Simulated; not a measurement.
The base level is DFT PBE, scalar-relativistic, plane waves, PAW. Cutoff 420 eV, Γ-centred meshes of about 0.25 Å⁻¹ or finer for metals and 0.3 Å⁻¹ for insulators (2π included), Gaussian smearing. No spin polarisation.

Structures of Rb3Zn2, relaxed with PBE:

A. Space group R-3m (No. 166), trigonal, a = 8.488 Å, c = 12.496 Å. Around Rb lie 2 Zn at 3.79 Å, 4 Rb at 4.24 Å, 4 Zn at 4.43 Å and 4 Rb at 4.83 Å; Zn is surrounded by 1 Zn at 2.54 Å, 3 Rb at 3.79 Å and 6 Rb at 4.43 Å.

B. Space group R-3c (No. 167), trigonal, a = 9.034 Å, c = 23.369 Å. Rb is surrounded by 4 Zn at 3.68–3.84 Å and 8 Rb at 4.81–4.88 Å; around Zn lie 1 Zn at 2.59 Å and 6 Rb at 3.68–3.84 Å.

C. Space group I4/mmm (No. 139), tetragonal, a = 7.059 Å, c = 10.472 Å. Rb on a site of symmetry -4m2 is surrounded by 4 Zn at 3.78 Å and 4 Rb at 4.39 Å; around Rb on a site of symmetry 4/mmm lie 2 Zn at 3.97 Å and 8 Rb at 4.39 Å; around Zn lie 1 Zn at 2.53 Å and 5 Rb at 3.78–3.97 Å.

With PBE the energies per atom relative to A are: B −40 meV, C −13 meV.

Task: What do the differences become with r2SCAN (500 eV) at these PBE geometries?

Result: The order stays B < C < A.

| cell | group | coarse PBE screen (meV/atom, to 10) | PBE, fine mesh (meV/atom) | r2SCAN at the PBE cell (meV/atom) | r2SCAN pressure (GPa) | gap PBE (eV) | gap r2SCAN (eV) |
| --- | --- | --- | --- | --- | --- | --- | --- |
| A | R-3m | 0 | 0 | 0 | -0.4 | 0.00 | 0.00 |
| B | R-3c | -40 | -40 | -44 | -0.3 | 0.00 | 0.00 |
| C | I4/mmm | -10 | -13 | -21 | -0.4 | 0.00 | 0.00 |

Energies count from A, gaps are read on the mesh, and pressure is positive in compression.

Even the lowest cell shown lies +0.15 eV/atom against the elements' standard structures at this level. For metals, differences of a few meV/atom aren't resolved. With atoms moved at random, A and B came back. C had no clear such test and can be a saddle point.

Wall-clock times, where recorded: r2SCAN single point (3 runs, 5 to 10 atoms), 38 s to 3.4 min each on one thread; PBE cell relaxation (3 runs, 5 to 10 atoms), 64 s to 9 min each on one thread; PBE phonon run, 24 min on 3 threads. They ran on Arm Neoverse V1. Launch command of the longest: `dft run input.yaml --threads 3 --pin off --max-ram 7680MiB --backend cpu --events-out ev --progress --plain --runs-dir out`. The times give a sense of scale, and aren't a controlled comparison. The hosts were shared with other jobs. The program was a development build.
